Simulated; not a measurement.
The elements of this relaxed trial crystal are hidden behind letters.

```
lattice vectors (Å)
   7.4640    0.0000    0.0000
   0.0000    4.2959    0.0000
  -2.4675    0.0000    7.3753
fractional positions
X 0.0051 0.0000 0.0120
Z 0.0105 0.5000 0.5267
Z 0.5065 0.0000 0.5153
Z 0.5095 0.5000 0.0339
Q 0.7355 0.5000 0.7159
Q 0.7333 0.0000 0.2345
Q 0.2432 0.0000 0.7211
Q 0.2563 0.5000 0.2407
```

Computed with an electronic-structure code, DFT PBE, scalar-relativistic, plane waves, PAW. Cutoff 420 eV, Γ-centred 6×8×6 mesh (8-atom cell), Gaussian smearing of 0.02 eV, no spin polarisation.

* Space group: Pm (No. 6)
* Conventional cell: a = 7.464 Å, b = 4.296 Å, c = 7.777 Å, β = 108.5°
* Volume per atom: 29.56 Å³
* Density: 5.95 g/cm³
* Formation energy: −0.132 eV/atom
* Gap on the 6×8×6 mesh of the 8-atom cell: 0.38 eV

Energies are uncorrected and count from the elements' standard states at the same level.

Problem. X is a p-block element of period 5, Z is a p-block element of period 4 and Q is a p-block element of period 5. Which elements are they?

Solution. X = Sn, Z = Ge, Q = Te, so the formula is SnGe3Te4. Density times volume gives a mean mass of 5.95 × 29.56/1.6605 = 105.9 u per atom, and this set has 105.9 u. Sn has 3 Te at 3.03–3.06 Å and 3 Te at 3.29–3.32 Å; Ge on its first site has 3 Te at 2.87–2.88 Å and 3 Te at 3.30–3.33 Å; Te on its first site has 3 Ge at 2.88 Å, 2 Sn at 3.32 Å and 1 Ge at 3.41 Å; 5 more sites not described. Other sets within the hints have nearly the same mass, so mass alone doesn't settle it; this one was computed.

Spin–orbit coupling, which can matter for Te, is left out. Kohn–Sham gaps at this level usually fall short of measured ones. The missing spin–orbit coupling can work the other way here. This cell was reached by moving the atoms of another relaxed cell at random and relaxing again, last within the group found; it had no such test of its own.

Wall time of the runs with 8 atoms in the input, where recorded: PBE single point, 3.6 s; PBE cell relaxation, 56 s. They ran on 4 threads of AMD EPYC 9R45 (Zen 5). Launch command: `dft run input.yaml --threads 4 --pin off --max-ram 8192MiB --backend cpu --events-out ev --progress --plain --runs-dir out`. This isn't a like-for-like benchmark. The hosts were shared, so the times are rough. The program was a development build.
